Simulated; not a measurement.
**Electric field gradients in BeZn₂N₂**

Computed with DFT PBE, scalar-relativistic, plane waves, PAW. Cutoff 420 eV, 15×15×6 k-points (Γ-centred), Fermi-Dirac smearing of 0.15 eV. No spin polarisation.

Equilibrium structure at this level:
```
Be Zn N
1.0
     3.14092    0.00000    0.00000
    -1.57046    2.72012    0.00000
     0.00000    0.00000    5.85352
Be Zn N
1 2 2
Direct
  0.00000 0.00000 0.50000
  0.66667 0.33333 0.17319
  0.33333 0.66667 0.82681
  0.66667 0.33333 0.68402
  0.33333 0.66667 0.31598
```

The cell was built by swapping an element in a database structure (itself possibly hypothetical) and relaxing; it need not be the stable form of this composition. In a metal these results depend on the k mesh and the smearing. A semilocal functional can close a gap that the real compound has.

Question: Give V_zz (10²¹ V/m²) and the asymmetry η at each distinct site.

Answer:
```json
{"atom": "Be (atom 1)", "V_zz": "0.148", "η": "0.00"}
{"atom": "Zn (atom 2)", "V_zz": "9.05", "η": "0.00"}
{"atom": "N (atom 4)", "V_zz": "3.24", "η": "0.00"}
```

Cost: the PBE single point behind this (5 atoms in its input) needed 8.1 s of wall time on one thread (processor not recorded). The program was a development build.
